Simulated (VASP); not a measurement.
Wanted: the native input for a VASP 6.6.1 run.

```
Task                   : relaxation of cell and atoms
Functional             : PBE
Dispersion             : TS
Potentials or basis    : VASP PAW PBE potentials, release 64 (Al, Cl)
Cutoff                 : 600 eV
k mesh                 : 8 × 8 × 8
Occupations            : fermi-dirac, width 0.05 eV
Spin                   : no spin polarisation
Further INCAR settings : ALGO = Fast; EDIFF = 1e-07; IBRION = 2; EDIFFG = -0.02; NSW = 60; ISIF = 3
```

The structure of AlCl lies in POSCAR:

```
AlCl
1.0
    0.0000000000      2.8486347600      2.8486347600
    2.8486347600      0.0000000000      2.8486347600
    2.8486347600      2.8486347600      0.0000000000
Al Cl
1 1
Direct
    0.5000000000      0.5000000000      0.5000000000
    0.0000000000      0.0000000000      0.0000000000
```

The cell was built by a generator and needn't be a form met in nature.

These files were run (other wordings do the same):

INCAR

```
SYSTEM = AlCl
  PREC = Accurate
  ENCUT = 600
  EDIFF = 1E-7
  ISMEAR = -1
  SIGMA = 0.05
  LREAL = .False.
  LASPH = .True.
  NELM = 80
  ALGO = Fast
  ISIF = 3
  LWAVE = .False.
  LCHARG = .False.
  GGA = PE
  IVDW = 2
  IBRION = 2
  NSW = 60
  EDIFFG = -0.02
```

KPOINTS

```
regular mesh
0
Gamma
  8 8 8
  0 0 0
```

Potentials or basis: VASP PAW PBE potentials, release 64 (Al, Cl).

The run is started by

```bash
$ cat potpaw_PBE.64/Al/POTCAR potpaw_PBE.64/Cl/POTCAR > POTCAR
$ mpirun -np 1 vasp_std > vasp.out
```

It gave:

```json
{"Relaxed volume": "27.41 Å³/atom", "Relaxed cell": "a = 4.264 Å, b = 4.264 Å, c = 4.264 Å, α = 60.00°, β = 60.00°, γ = 60.00°", "Space group after relaxing (to 0.05 Å)": "Fm-3m (No. 225)", "Energy gained by relaxing": "61.3 meV/atom", "Ionic steps": "4", "Pressure after relaxing": "0.0 GPa", "Band gap on the k mesh": "0.46 eV, direct", "Hirshfeld charges": "Al +0.18; Cl -0.18 e", "Dispersion energy per atom": "-0.185 eV"}
```

Caveat: the volume moved by over 15 % at a fixed basis, so the end points are rough.

Run time: 43 s on 1 thread of Intel(R) Xeon(R) Platinum 8488C (Sapphire Rapids), with other jobs on the host, peak memory 0.18 GiB.
